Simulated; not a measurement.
**Structures of Li3C: which is lowest?**

Plane-wave DFT with scalar-relativistic PAW potentials, cutoff 420 eV, Γ-centred meshes chosen by cell and gap, Gaussian smearing with energies taken to zero width. Every cell was relaxed (cell and atoms) in a run of its own, within the symmetry of its start. Functional: PBE.

Relaxed structures (starts from databases or built by putting these elements on another compound's sites):
A. Pm-3n, 8 atoms in the computed cell, a = 4.236 Å; sites (symmetry × multiplicity) Li -4m.2 × 6, C m-3. × 2; start: built
B. R-3c, 8 atoms in the computed cell, a = 5.865 Å, c = 8.585 Å; sites (symmetry × multiplicity) Li .2 × 18, C 32 × 6; start: built
C. Fm-3m, 4 atoms in the computed cell, a = 5.281 Å; sites (symmetry × multiplicity) Li -43m × 8 + m-3m × 4, C m-3m × 4; start: built

**Question.** Rank them by energy. Could pressure change the order?

**Answer.**
```csv
structure,group,E − E(lowest) (meV/atom),V (Å³/atom),gap on mesh (eV)
C,Fm-3m,0.0,9.20,0.00
A,Pm-3n,58,9.50,0.00
B,R-3c,82,10.66,0.00
```

C is lowest, 58 meV/atom under A. The lowest is also the densest of these, so pressure wouldn't bring one of the others in at first order. Other structures may lie lower than all of these, and vibrations aren't counted.

Run times: 3 timed runs behind this (PBE cell relaxation; inputs of 4 to 8 atoms) took 12 to 42 s of wall time each, on one thread of Arm Neoverse V2 or Intel Xeon 6975P-C (Granite Rapids). Launch command: `dft run input.yaml --threads 1 --pin off --max-ram 2560MiB --backend cpu --events-out ev --progress --plain --runs-dir out`. The hosts were shared, so the times are rough. The program was a development build.
